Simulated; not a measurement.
An input:

```yaml
crystal:
  lattice:
    - [0.0, 2.7046150222, 2.7046150222]
    - [2.7046150222, 0.0, 2.7046150222]
    - [2.7046150222, 2.7046150222, 0.0]
  atoms:
    - { symbol: Re, position: [0.125, 0.125, 0.125] }
    - { symbol: Re, position: [0.875, 0.875, 0.875] }
hamiltonian:
  xc: lda
  pseudopotentials:
    kind: paw
    paw:
      Re: "pseudopotentials/Re.paw"
basis:
  ecutwfc: 420
  fft_grid_basis: typed
kpoints:
  mp_grid: { grid: [11, 11, 11], shift: [0, 0, 0] }
magnetization:
  spin_polarized: false
scf:
  occupations: { method: fermi_dirac, width: 0.1 }
  lower_state_search: "off"
output:
  stress: true
```

Terminal output

```
Warning: the record states the generating functional pbe (its physics header spells it `PBE`), which answers neither for hamiltonian.xc's functional nor for the lda family's — results may be inconsistent (PPs are generated against a specific XC)
Engine: dft, aarch64-unknown-linux-gnu
Pseudopotentials: kind: paw
Pseudopotential: Re, paw, valence charge 15, recommended cutoff 420 eV (normal) 
Functional definition: SPW92
  exchange = slater_x
  correlation = pw_c
Crystal: 2 atoms, lattice volume = 39.568 Å³
Basis set: ecut = 420 eV, 749 PW (Γ)
Bands: 19, of which v1, the nominal top of the filled ones, is band 15 counted from 1 (14 counted from 0)
Symmetry: 48 space group operations
Space group: Fd-3m (ITA 227), of the structure as read, at distance tolerance 3.4e-5 Å
k-points: 56 of 1331
Non-local potential: Re, projectors of the file, l = 0: 3, l = 1: 2, l = 2: 2, l = 3: 1
PAW form: soft (Blöchl's): semilocal exchange-correlation on the pseudo side does not see the compensation charge
PAW frozen core: Re, regenerated for the run's functional, and the local potential with it (the file was generated under x = pbe(κ = 0.804, μ = 0.2195149727645171), c = pbe(β = 0.06672455060314922))
PAW one-centre angular grid: Re, 590 points (default); XC on 64 Gauss nodes
Initial density: superposition of atomic densities (neutral atoms: chi_scale 0, normalization atom), corrected by the library's trained network
Initial wavefunctions: pseudopotential atomic-orbital guess
Functional: x = slater, c = lda
SCF iter   1: F=—  HF=-21211.521805 eV  |F-HF|=—  |Δ(HF+E_count)|=         —  Δρ=8.55e-3  dr2=1.47e-2  ethr=1.77e-3  ⟨swp⟩=5.0  Hψ=4565  notcnv=0
SCF iter   2: F=—  HF=-21211.521061 eV  |F-HF|=—  |Δ(HF+E_count)|=   7.44e-4  Δρ=5.01e-3  dr2=5.21e-3  ethr=4.91e-5  ⟨swp⟩=1.4  Hψ=1547  notcnv=0
SCF iter   3: F=—  HF=-21211.520238 eV  |F-HF|=—  |Δ(HF+E_count)|=   8.23e-4  Δρ=5.00e-4  dr2=4.75e-5  ethr=1.74e-5  ⟨swp⟩=2.0  Hψ=1453  notcnv=0
SCF iter   4: F=—  HF=-21211.520268 eV  |F-HF|=—  |Δ(HF+E_count)|=   2.97e-5  Δρ=8.57e-5  dr2=1.86e-6  ethr=1.58e-7  ⟨swp⟩=2.3  Hψ=1858  notcnv=0
iter 5 did not close the SCF: its close was put off for the readings that it lacked (scf_convergence_deferred on its scf_iter line)
SCF iter   5: F=-21211.520269 eV  HF=-21211.520269 eV  |F-HF|=6.53e-8  |Δ(HF+E_count)|=   1.34e-6  Δρ=1.84e-5  dr2=8.70e-8  ethr=6.22e-9  ⟨swp⟩=2.0  Hψ=1297  notcnv=0
SCF iter   6: F=-21211.520269 eV  HF=-21211.520269 eV  |F-HF|=1.37e-9  |Δ(HF+E_count)|=   7.18e-8  Δρ=3.06e-6  dr2=5.27e-9  ethr=2.90e-10  ⟨swp⟩=2.6  Hψ=3484  notcnv=0
SCF 1 converged in 6 iterations: F = -21211.520269 eV  dr2 = 5.27e-9
SCF converged after 6 iterations
Free energy (F): -21211.520269 eV
Harris-Foulkes:  -21211.520269 eV  (|F-HF|=1.37e-9)
Internal energy: -21211.483575 eV  (E = F + TS)
E sigma→0 (E₀):  -21211.501922 eV
Entropy (-TS):   -0.036694 eV (-18.347 meV/atom)
Fermi energy:    16.245734 eV
--- Per-component energies (eV) ---
  E_band       = -364.880398
  E_kinetic    = 1089.635166
  E_local      = -2507.259459  (includes V_loc(G=0)·N_el)
  E_nonlocal   = 116.941861
  E_hartree    = 922.846969
  E_xc         = -800.695947
  E_vxc        = -607.907239  (∫ρ·V_xc dr)
  E_paw        = -16807.105830  (= ΣΔE_a)
  E_vpaw       = -301.987779  (= ΣTr[D̂ρ^β])
  E_aug_tail   = -0.000157  (compensation charges beyond the density's cutoff)
  E_ewald      = -3226.484329
  E_core_change = 0.638152  (= ΣΔE_core)
  E_smearing   = -0.036694  (= −TS)
  E_closure    = -0.000000  (closes the sum)
  Σ components = -21211.520269   (vs F -21211.520269, Δ=0.00e0)
--- Stress (GPa, compression-positive) ---
       19.672216       0.000000       0.000000
        0.000000      19.672216       0.000000
       -0.000000       0.000000      19.672216
  P = ⅓ Tr σ = 19.6722 GPa (196.722 kbar)
```

Cost: the run behind this (2 atoms in its input) took 1 s (wall time) on 2 threads (processor not recorded). The program was a development build.
